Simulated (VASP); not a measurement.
A run of VASP 6.6.1 is set up as follows.

File INCAR:

```
PREC = Accurate ; ENCUT = 600
EDIFF = 1E-6 ; ISMEAR = 0
SIGMA = 0.05 ; LREAL = False
LASPH = True ; NELM = 100
ALGO = Normal ; ISIF = 3
LWAVE = False ; LCHARG = False
METAGGA = R2SCAN ; LMIXTAU = True
IBRION = 2 ; NSW = 60
EDIFFG = -0.005
```

The input KPOINTS:

```
Automatic mesh
0
Gamma
  5 5 4
```

Contents of POSCAR:

```
SiO2
1.0
    4.9130000000      0.0000000000      0.0000000000
   -2.4565000000      4.2547828088      0.0000000000
    0.0000000000      0.0000000000      5.4050000000
Si O
3 6
Direct
    0.4697000000      0.0000000000      0.3333333333
    0.0000000000      0.4697000000      0.6666666667
    0.5303000000      0.5303000000      0.0000000000
    0.4135000000      0.2669000000      0.2142333333
    0.7331000000      0.1466000000      0.5475666667
    0.8534000000      0.5865000000      0.8809000000
    0.2669000000      0.4135000000      0.7857666667
    0.1466000000      0.7331000000      0.4524333333
    0.5865000000      0.8534000000      0.1191000000
```

Potentials or basis: VASP PAW PBE potentials, release 64 (Si, O).

Command:

```bash
$ cat potpaw_PBE.64/Si/POTCAR potpaw_PBE.64/O/POTCAR > POTCAR
$ mpirun -np 1 vasp_std > vasp.out
```

Estimate the space group after relaxing (to 0.05 Å).

P3_121 (No. 152).

Predict the relaxed volume.

12.59 Å³/atom.

What does it give for the band gap on the k mesh?

6.62 eV, indirect (least direct gap 6.91 eV).

What does it give for the relaxed cell?

a = 4.914 Å, b = 4.914 Å, c = 5.416 Å, α = 90.00°, β = 90.00°, γ = 120.00°.

Final structure:
```yaml
crystal:
  lattice:
    - [4.91436, 0.00000, 0.00000]
    - [-2.45718, 4.25596, 0.00000]
    - [0.00000, 0.00000, 5.41554]
  atoms:
    - { symbol: Si, position: [0.46821, 0.00000, 0.33333] }
    - { symbol: Si, position: [0.00000, 0.46821, 0.66667] }
    - { symbol: Si, position: [0.53179, 0.53179, 0.00000] }
    - { symbol: O, position: [0.41307, 0.27010, 0.21605] }
    - { symbol: O, position: [0.72990, 0.14297, 0.54938] }
    - { symbol: O, position: [0.85703, 0.58693, 0.88271] }
    - { symbol: O, position: [0.27010, 0.41307, 0.78395] }
    - { symbol: O, position: [0.14297, 0.72990, 0.45062] }
    - { symbol: O, position: [0.58693, 0.85703, 0.11729] }
```

Caveat: the PAW data sets were made with another functional, which shifts forces and pressure a little; an odd mesh through Γ misses points on the zone boundary, where band edges often lie.

Run time: the r2SCAN cell relaxation behind this (9 atoms in its input) took 30 min (wall time) on one MPI rank of Intel Xeon 6975P-C (Granite Rapids). The host was shared, so the time is rough.
